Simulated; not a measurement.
# Levels of theory for TlBiSe₂ (ordering on rocksalt)

All numbers come from an electronic-structure code. Simulation only: non-magnetic, and no claim that this is the phase found in nature.

The cell is an ordered 4-atom cell of TlBiSe₂ on the rocksalt lattice (R-3m); cell and atoms were relaxed with r2SCAN. The symmetry is R-3m (No. 166, trigonal); a = 4.278 Å, c = 22.816 Å in the conventional setting, 30.14 Å³ an atom. Tl is surrounded by 6 Se at 3.28 Å; Bi is surrounded by 6 Se at 2.97 Å; Se is surrounded by 3 Bi at 2.97 Å and 3 Tl at 3.28 Å.

```
Tl Bi Se
1.0
     2.13916    1.23504    7.60532
    -2.13916    1.23504    7.60532
     0.00000   -2.47008    7.60532
Tl Bi Se
1 1 2
Direct
  0.00000 0.00000 0.00000
  0.50000 0.50000 0.50000
  0.23884 0.23884 0.23884
  0.76116 0.76116 0.76116
```

On this one geometry the levels give:
```tsv
level	k mesh	gap (eV)	kind	edges	least direct gap (eV)	rough cost
LDA	8×8×8	0.11	direct	Γ	0.11	28 core-seconds
PBE	8×8×8	0.21	direct	Γ	0.21	25 core-seconds
PBE+SOC	8×8×8	0.23	direct	Γ	0.23	2.5 core-minutes
r2SCAN	8×8×8	0.45	direct	Γ	0.45	60 core-seconds
HSE06	6×6×6	0.58	direct	Γ	0.58	19 core-minutes
HSE06+SOC	4×4×4	0.05	direct	Γ	0.05	30 core-minutes
DDH-PBE0	6×6×6	0.38	direct	Γ	0.38	27 core-minutes
PBE0	6×6×6	1.09	direct	Γ	1.09	20 core-minutes
r2SCAN0	6×6×6	1.28	direct	Γ	1.28	25 core-minutes
LC-ωPBE	6×6×6 alone	4.19	direct	Γ	4.19	11 core-minutes
```
PBE, PBE+SOC, HSE06+SOC: smearing of 0.02 eV; the others have fixed occupations.
Wave cutoffs: 420 eV, 500 eV (r2SCAN, r2SCAN0).
A mesh marked alone had no extra points solved. Gaps under 0.1 eV (HSE06+SOC) can't be told from a closed one: the bands may be in normal order or already inverted, which a gap's size doesn't show.
Costs come from shared machines and give only the order; PBE's includes the band path. The runs had 4 threads of Arm Neoverse V1, on a shared host.

The HSE06 gap is direct at Γ: 0.58 eV. Spin-orbit coupling changes the PBE gap by +0.02 eV, to 0.23 eV. With so small a gap spin-orbit coupling can invert the bands, which the size of the gap doesn't show: the edges may have crossed and parted again.

r2SCAN covers 66 % of the step from PBE to HSE06, while HSE06 needs about 21 times r2SCAN's cost (on a coarser mesh). Among these functionals the gap stays direct.

PBE (ground state on 6×6×6): The clamped-ion dielectric constant comes out as 19.10 along x and y, 18.40 along z. Born charges, averaged over directions: Tl +2.64, Bi +5.69, Se -4.17 e.

Only the levels marked +SOC include spin-orbit coupling.
